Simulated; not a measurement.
All numbers below come from DFT PBE, scalar-relativistic, plane waves, PAW. All cells share a 420 eV cutoff and Γ-centred k meshes spaced at most about 0.3 Å⁻¹ (about 0.25 or finer for metals, 2π included). No spin polarisation in the final relaxations.

All energies are static (0 K, no zero-point motion).

Two relaxed structures of BiH:

1.

```
CELL_PARAMETERS angstrom
5.50632 0.00000 0.00000
-2.75316 4.76861 0.00000
0.00000 0.00000 4.87449
ATOMIC_POSITIONS crystal
Bi 0.33333 0.66667 0.99075
Bi 0.66667 0.33333 0.00925
H 0.33333 0.66667 0.36552
H 0.66667 0.33333 0.63448
```

2.

```
CELL_PARAMETERS angstrom
4.71177 0.00000 0.00000
-0.20081 4.71739 0.00000
-0.07021 -0.02249 4.87857
ATOMIC_POSITIONS crystal
Bi 0.27563 0.72354 0.99299
Bi 0.72437 0.27646 0.00701
H 0.27859 0.72800 0.36767
H 0.72141 0.27200 0.63233
```

Problem. Which would you expect to be lower, and how large is the difference?

Solution. Cell 2 is lower, by 18 meV/atom. Cell 1 has space group P-3m1 (No. 164), 32.0 Å³/atom and no gap on its mesh; cell 2 has space group P-1 (No. 2), 27.1 Å³/atom and a gap of 0.70 eV. Even the lower one lies +0.25 eV/atom against the reference forms of the elements (uncorrected), so neither is stable at this level. In cell 1, Bi is surrounded by 1 H at 1.83 Å; H is surrounded by 1 Bi at 1.83 Å. In cell 2, around Bi lies 1 H at 1.83 Å; H is surrounded by 1 Bi at 1.83 Å. Both come from invented guesses.

No dispersion correction is applied, so the spacing and binding between layers, chains or molecules are poorly described (P-3m1, P-1), and this can change margins and order among such cells. These runs have no spin–orbit coupling, which can matter for Bi. Kohn–Sham gaps at this level usually fall short of measured ones. The missing spin–orbit coupling can work the other way here. The zero gap of P-3m1 may come from the functional, which often closes small gaps, or the cell may be a true semimetal. With hydrogen, zero-point motion can shift such differences by 10 meV/atom or more. Cells relaxed within their symmetry can be saddle points. The P-1 cell of BiH came from shaking the P-3m1 one.

Timing: of two of the runs behind this (PBE cell relaxation; inputs of 4 atoms), the shorter took 47 s of wall time and the longer 81 s, on one thread of Intel Xeon Platinum 8581C (Emerald Rapids). Launch command: `dft run input.yaml --threads 1 --pin off --max-ram 2560MiB --backend cpu --events-out ev --progress --plain --runs-dir out`. The hosts were shared, so the times are rough. The program was a development build.
